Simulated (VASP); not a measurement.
Write the native input for VASP 6.6.1 that does the following.

```yaml
Task: single point
Functional: HSE06
Potentials_or_basis: VASP PAW PBE potentials, release 64 (Be, S)
Cutoff: 520 eV
k_mesh: 6 × 6 × 6
Occupations: gaussian, width 0.01 eV
Spin: no spin polarisation
Dipole_correction: no
Exchange_at_q_=_0: truncated
Grid_for_exact_exchange_PRECFOCK: Normal
Screening_parameter: 0.2079 1/A
Further_INCAR_settings: ALGO = Normal; EDIFF = 1e-06; NBANDS = 11
```

The system is BeS.

```xyz
2
Lattice="0.0304 2.4343 2.4343 2.4343 0.0304 2.4343 2.4647 2.4647 0.0000" Properties=species:S:1:pos:R:3 pbc="T T T"
Be    0.0000    0.0000    0.0059
S     1.2324    1.2324    1.2112
```

The cell was built by a generator and needn't be a form met in nature.

The cell isn't the ideal one: shear_xy strain +2.5%.

The input as run:

POSCAR

```
BeS
1.0
    0.0304288279      2.4343062304      2.4343062304
    2.4343062304      0.0304288279      2.4343062304
    2.4647350582      2.4647350582     -0.0000000001
Be S
1 1
Direct
    0.0012198317      0.0012198317     -0.0012198317
    0.2487801683      0.2487801683      0.2512198317
```

INCAR.step1

```
SYSTEM = BeS
  ALGO = Normal
  EDIFF = 1E-5
  ENCUT = 520
  GGA = PE
  ISIF = 2
  ISMEAR = 0
  LASPH = .TRUE.
  LCHARG = .FALSE.
  LREAL = .FALSE.
  LWAVE = .TRUE.
  NBANDS = 11
  NELM = 100
  PREC = Accurate
  SIGMA = 0.01
```

INCAR.step2

```
SYSTEM = BeS
  ALGO = Normal
  EDIFF = 1E-6
  ENCUT = 520
  GGA = PE
  HFSCREEN = 0.2079
  ISIF = 2
  ISMEAR = 0
  ISTART = 1
  LASPH = .TRUE.
  LCHARG = .FALSE.
  LHFCALC = .TRUE.
  LREAL = .FALSE.
  LWAVE = .FALSE.
  NBANDS = 11
  NELM = 100
  PREC = Accurate
  PRECFOCK = Normal
  SIGMA = 0.01
```

KPOINTS

```
k-points
0
G
  6 6 6
  0 0 0
```

Potentials or basis: VASP PAW PBE potentials, release 64 (Be, S).

Command:

```console
$ cat potpaw_PBE.64/Be/POTCAR potpaw_PBE.64/S/POTCAR > POTCAR
$ cp INCAR.step1 INCAR
$ mpirun -np 1 vasp_std > vasp.out
$ cp INCAR.step2 INCAR
$ mpirun -np 1 vasp_std > vasp.out
```

It gave:

* Pressure: -1.0 GPa
* Band gap on the k mesh: 3.96 eV, indirect (least direct gap 6.58 eV)

Caveat: the PAW data sets were made with another functional, which shifts forces and pressure a little.

It took 32 min on 1 thread of AMD EPYC 7R43 64-Core Processor (Zen 3), on a shared host, peak memory 0.22 GiB.
